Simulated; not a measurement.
Mg started on a K site and an O vacancy, 4.88 Å apart on the ideal sites in cubic perovskite KTaO3, 39 atoms, charge −1

All numbers come from an electronic-structure code (PAW, plane waves, no spin–orbit coupling) at the single k point (¼, ¼, ¼) without its symmetry partners. The atoms were relaxed with PBEsol in a fixed cell; other functionals are single points on those atoms unless said otherwise. The valence top and gap of the host come from its small cell on a dense mesh, with the band extrema sought between the mesh points, lined up by the mean potential, PBEsol gap 2.13 eV, r²SCAN gap 2.63 eV. The charge correction uses an assumed dielectric constant of 200.

Cell: a = 7.971 Å, b = 7.971 Å, c = 7.971 Å, α = 90.00°, β = 90.00°, γ = 90.00°.

Nearest atoms after relaxation, from the placed atom (for vacancies from the middle of the vacant sites): O at 2.09 Å, O at 2.09 Å, O at 2.14 Å, O at 2.14 Å, O at 2.49 Å, Ta at 2.95 Å, O at 3.01 Å, O at 3.01 Å.

Chemical potentials μ are those of reference phases of the elements at zero temperature by the same functional (the usual solids, diamond for C, grey Sn, and the molecules H2, N2, O2, F2, Cl2, Br2 and S8).

| functional | E(defect) − E(host) − Σ nμ + q·E_VBM (eV) | monopole (eV) | alignment (eV) | formation energy at E_F = VBM (eV) | moment (μB) | wall time, shared host |
| --- | --- | --- | --- | --- | --- | --- |
| PBEsol | 10.86 | 0.01 | 0.31 | 11.18 | 2.0 | 2.3 min on 7 threads of Neoverse-V2 (relaxation) |
| r²SCAN | 11.89 | 0.01 | 0.32 | 12.22 | 2.0 | 48 s on 7 threads of Neoverse-V2 |

How does the monopole term follow by hand for this cubic cell?

q²·α·e²/(4πε₀)/(2εL) with the Madelung constant α = 2.837 and e²/4πε₀ = 14.40 eV·Å: 1 × 2.837 × 14.40 / (2 × 200 × 7.971) = 0.01 eV.

r²SCAN one-electron levels near the gap (the ten most localised at most), from the host's valence top, not corrected for the charge's images:

```
level (eV)  spin  filling  atoms sharing it  element of the atom with most weight
     -0.25  down     1.00              13.2                                spread
     -0.23    up     1.00              13.2                                spread
     -0.20  down     1.00              16.7                                spread
     -0.18    up     1.00              16.9                                spread
     -0.09  down     1.00              10.3                                     O
     -0.08    up     1.00              10.5                                     O
```

The charge may sit partly in a band of the host, at the cell's one k point and not at the band edge; then the formation energy is too high and the charge correction doesn't apply as it stands.

All elements are taken at their own reference at once; growth conditions shift these energies, within the limits that competing phases set.

The ideal cubic host may itself distort, and that gain is in these energies.

One k point and a cell of this size can leave errors of several tenths of an eV in such numbers.
